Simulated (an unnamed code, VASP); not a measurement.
## Two plane-wave programs on HgS

Contents of INCAR:

```
SYSTEM = HgS
PREC = Accurate
ENCUT = 520
EDIFF = 1E-7
ISMEAR = -1
SIGMA = 0.05
LREAL = .False.
LASPH = .True.
NELM = 60
ALGO = Normal
ISIF = 2
LWAVE = .False.
LCHARG = .False.
GGA = PE
NBANDS = 16
```

The input KPOINTS:

```
regular mesh
0
Gamma
  8 8 8
  0 0 0
```

File POSCAR:

```
HgS
1.0
    3.9177297205      0.0000000000      0.0000000000
   -1.9588597622      3.3928534318      0.0000000000
    0.0000000000      0.0000000000      3.5602636611
Hg S
1 1
Direct
    0.0000000000      0.0000000000      0.0000000000
    0.3333300000      0.6666700000      0.5000000000
```

Contents of input.yaml:

```yaml
crystal:
  lattice:
    - [3.9177297205, 0.0, 0.0]
    - [-1.9588597622, 3.3928534318, 0.0]
    - [0.0, 0.0, 3.5602636611]
  atoms:
    - { symbol: Hg, position: [0.0, 0.0, 0.0] }
    - { symbol: S, position: [0.33333, 0.66667, 0.5] }
hamiltonian:
  xc: pbe
  pseudopotentials: { kind: paw }
kpoints:
  mp_grid: { grid: [8, 8, 8] }
scf:
  occupations: { method: fermi_dirac, width: 0.05 }
output:
  forces: true
  stress: true
  eigenvalues: true
  write_density: true
  write_potential: true
  elf: true
  volumetric_format: npy
```

Change from the starting cell: volume scaled by 1.06.

Alike in both runs: task single point; functional PBE; k mesh 8 × 8 × 8; occupations fermi-dirac, width 0.05 eV; no spin polarisation.

|  | VASP | unnamed code |
| --- | --- | --- |
| version | VASP 6.6.1 | unnamed code |
| potentials or method | VASP PAW PBE potentials, release 64 (Hg, S) | unnamed-code PAW |
| plane-wave cutoff (eV) | 520 | 420 |
| valence electrons in the cell | 18 | 26 |

```csv
,VASP,unnamed code,unnamed code less VASP
gap on the k mesh at the Fermi level (eV),none,none,-
pressure (GPa),-2.8,-3.0,-0.21
largest component of the traceless stress (GPa),0.78,0.83,+0.051
```

A gap of «none» marks a metal or a gap that the smearing closes. The functional is the same, so the differences come from potentials, cutoffs and numerics. The two sets of potentials don't hold the same shells in valence.

The runs have no spin-orbit coupling, so splittings on Hg are missing.

How long it took:

- unnamed code: 2.5 s of wall time on 1 thread of an Intel Xeon at 2.3 GHz, started by `dft run input.yaml --threads 1 --pin off --max-ram 3584MiB --backend cpu --events-out ev --progress --plain --runs-dir out`.

Each run was timed once on a shared host, so it is rough. A run may also have computed things that aren't shown. The unnamed code was a development build.
